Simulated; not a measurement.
# AlGa3N4: the band gap up the ladder of functionals

The task here is to estimate one member of a computed series from the others.

The runs shown are made with an electronic-structure code. PAW datasets, plane waves. Spin-unpolarised throughout. Whether this structure exists isn't addressed.

### Starting point

The cell was relaxed beforehand with r2SCAN.

Space group I-42m (No. 121), tetragonal; conventional cell a = 4.466 Å, c = 8.928 Å, 11.13 Å³ an atom. Al has 4 N at 1.89 Å; N has 1 Al at 1.89 Å and 3 Ga at 1.95 Å; Ga has 4 N at 1.95 Å.

Structure file:

```cif
data_structure
_symmetry_space_group_name_H-M 'I-42m'
_symmetry_Int_Tables_number 121
_cell_length_a 4.4659
_cell_length_b 4.4659
_cell_length_c 8.9281
_cell_angle_alpha 90.000
_cell_angle_beta 90.000
_cell_angle_gamma 90.000
_cell_volume 178.06
loop_
_atom_site_label
_atom_site_type_symbol
_atom_site_symmetry_multiplicity
_atom_site_Wyckoff_symbol
_atom_site_fract_x
_atom_site_fract_y
_atom_site_fract_z
_atom_site_occupancy
Al1 Al 2 a 0.00000 0.00000 0.00000 1
N1 N 8 i 0.24386 0.24386 0.12234 1
Ga1 Ga 4 d 0.00000 0.50000 0.25000 1
Ga2 Ga 2 b 0.50000 0.50000 0.00000 1
```

The first run:

Input file input.yaml:

```yaml
crystal:
  lattice:
    - [-2.232954127, 2.232954127, 4.4640314328]
    - [2.232954127, -2.232954127, 4.4640314328]
    - [2.232954127, 2.232954127, -4.4640314328]
  atoms:
    - { symbol: Al, position: [0.0, 0.0, 0.0] }
    - { symbol: "N", position: [0.3662030331, 0.3662030331, 0.4877250377] }
    - { symbol: Ga, position: [0.75, 0.25, 0.5] }
    - { symbol: "N", position: [0.1215220045, 0.6337969669, 0.0] }
    - { symbol: Ga, position: [0.5, 0.5, 0.0] }
    - { symbol: "N", position: [0.8784779955, 0.8784779955, 0.5122749623] }
    - { symbol: Ga, position: [0.25, 0.75, 0.5] }
    - { symbol: "N", position: [0.6337969669, 0.1215220045, 0.0] }
kpoints:
  mp_grid: { grid: [8, 8, 8] }
  band_path:
    path:
      - [[0.0, 0.0, 0.0], [1.586939978725e-17, -1.586939978725e-17, 0.5], [0.25, 0.25, 0.25], [-2.403720986035e-17, 0.5, 2.403720986035e-17], [0.0, 0.0, 0.0], [0.5, 0.5, -0.5], [0.3125525650368, 0.6874474349632, -0.3125525650368]]
      - [[-0.3125525650368, 0.3125525650368, 0.3125525650368], [0.0, 0.0, 0.0]]
      - [[1.586939978725e-17, -1.586939978725e-17, 0.5], [-0.1251051300735, 0.1251051300735, 0.5]]
      - [[0.5, 0.5, -0.1251051300735], [0.5, 0.5, -0.5]]
    npoints: 10
hamiltonian:
  xc: pbe
scf:
  occupations: { method: fermi_dirac, width: 0.02 }
  n_extra_bands: 6
output:
  forces: true
  stress: true
  eigenvalues: true
  write_density: true
  write_potential: true
  elf: true
  volumetric_format: npy
```

The run is started by

```sh
$ dft run input.yaml --threads 4 --pin off --max-ram 6451MiB --backend cpu --events-out ev --progress --plain --runs-dir out
```

Steps of the session up to this table: Band structure with PBE; r2SCAN at the same geometry; Single point with HSE06; Single point with PBE+SOC; PBE0 at the same geometry.

One of the session's tables, all rows but one given; the rest of the session is left out.

| level | gap (eV) |
| --- | --- |
| PBE | 2.34 |
| r2SCAN | ? |
| HSE06 | 3.62 |
| PBE+SOC | 2.33 |
| PBE0 | 4.32 |

Estimate the missing values for r2SCAN.

As computed: gap (eV): 2.80. In the column «gap (eV)» it lies between PBE (2.34) and HSE06 (3.62).

Meshes: PBE 8×8×8, r2SCAN 8×8×8, HSE06 4×4×4, PBE+SOC 8×8×8, PBE0 4×4×4

In words: PBE+SOC gives the least gap, 2.33 eV, and PBE0 the largest, 4.32 eV. Against HSE06, PBE is short by 1.28 eV, at 65 % of it, and r2SCAN 77 %. PBE0 lies 0.70 eV above HSE06, which differs from it by screening the long-range exchange.

Caveats from the session: Warnings in the runs' records: stress exchange threshold loose, stress scf threshold loose.

Cost: 5 timed runs behind this (inputs of 8 atoms) took 3.4 to 35 s of wall time each (median 12 s), on 4 threads of AMD EPYC 9R45 (Zen 5). Among them: PBE band structure, 3.4 s; r2SCAN single point, 5 s; PBE0 single point, 34 s; HSE06 single point, 35 s. The times give a sense of scale, and aren't a controlled comparison. The hosts were shared, and the program was a development build.
